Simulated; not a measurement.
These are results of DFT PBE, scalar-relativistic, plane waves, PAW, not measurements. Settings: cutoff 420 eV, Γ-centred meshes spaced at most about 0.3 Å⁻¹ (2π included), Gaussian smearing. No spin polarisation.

Temperature and zero-point effects are left out.

Two relaxed structures of Al₃BP₂:

1.

Space group P1 (No. 1). a = 3.903 Å, b = 6.728 Å, c = 7.861 Å, α = 95.07°, β = 97.79°, γ = 93.94°
```csv
atom,site,symmetry,x,y,z
Al,1a,1,0.9917,0.3600,0.2079
Al,1a,1,0.0044,0.6385,0.7285
Al,1a,1,0.4479,0.8129,0.3259
Al,1a,1,0.4272,0.1882,0.7890
Al,1a,1,0.5460,0.6151,0.0006
Al,1a,1,0.5160,0.3826,0.4835
B,1a,1,0.5216,0.5091,0.2478
B,1a,1,0.4887,0.4947,0.7361
P,1a,1,0.0702,0.8403,0.0461
P,1a,1,0.1749,0.9192,0.5720
P,1a,1,0.8466,0.1085,0.4099
P,1a,1,0.9650,0.1310,0.9527
```

2.

Space group Cc (No. 9). a = 9.385 Å, b = 3.774 Å, c = 12.868 Å, α = 90.00°, β = 100.87°, γ = 90.00°
| atom | site | symmetry | x | y | z |
| --- | --- | --- | --- | --- | --- |
| Al | 4a | 1 | 0.3453 | 0.0711 | 0.3175 |
| Al | 4a | 1 | 0.4435 | 0.6045 | 0.1332 |
| Al | 4a | 1 | 0.0551 | 0.8682 | 0.9383 |
| B | 4a | 1 | 0.4242 | 0.5710 | 0.2894 |
| P | 4a | 1 | 0.1421 | 0.3558 | 0.0528 |
| P | 4a | 1 | 0.3409 | 0.9124 | 0.5180 |

Question: Which is lower in energy, and by how much?

Answer: Cell 1 is lower, by 232 meV/atom. Cell 1 has space group P1 (No. 1), 16.9 Å³/atom and a gap of 0.09 eV on its mesh; cell 2 has space group Cc (No. 9), 18.7 Å³/atom and a gap of 0.25 eV. Counting B or P atoms around Al (for each partner element, those within 1.25 times its shortest distance or 1.15 times the sum of covalent radii, where it is the nearest in units of that sum or under 1.3; a plus sign parts groups by distance over the sum of covalent radii; a slash parts the counts of unlike sites), cell 1 has Al 3/4 and cell 2 has Al 2+1/4+1/5. Cell 1 and cell 2 both hold P–P pairs. The denser one is the lower, and pressure would at first widen the difference. In cell 1, Al on its first site is surrounded by 2 B at 2.20–2.21 Å and 2 P at 2.40–2.51 Å; B on its first site has 5 Al at 2.11–2.21 Å; around P on its first site lie 1 P at 2.19 Å, 3 Al at 2.43–2.52 Å and 1 Al at 2.71 Å; 9 more sites not described. In cell 2, Al on its first site is surrounded by 2 B at 2.08 Å and 1 P at 2.66 Å; B has 4 Al at 2.06–2.08 Å; P on its first site has 1 P at 2.24 Å, 3 Al at 2.40–2.48 Å and 1 P at 2.91 Å; 3 more sites not described. Origin: cell 1 and cell 2, each invented, then shaken at random and relaxed again.

Kohn–Sham gaps at this level usually fall short of measured ones. Cells relaxed within their symmetry can be saddle points.
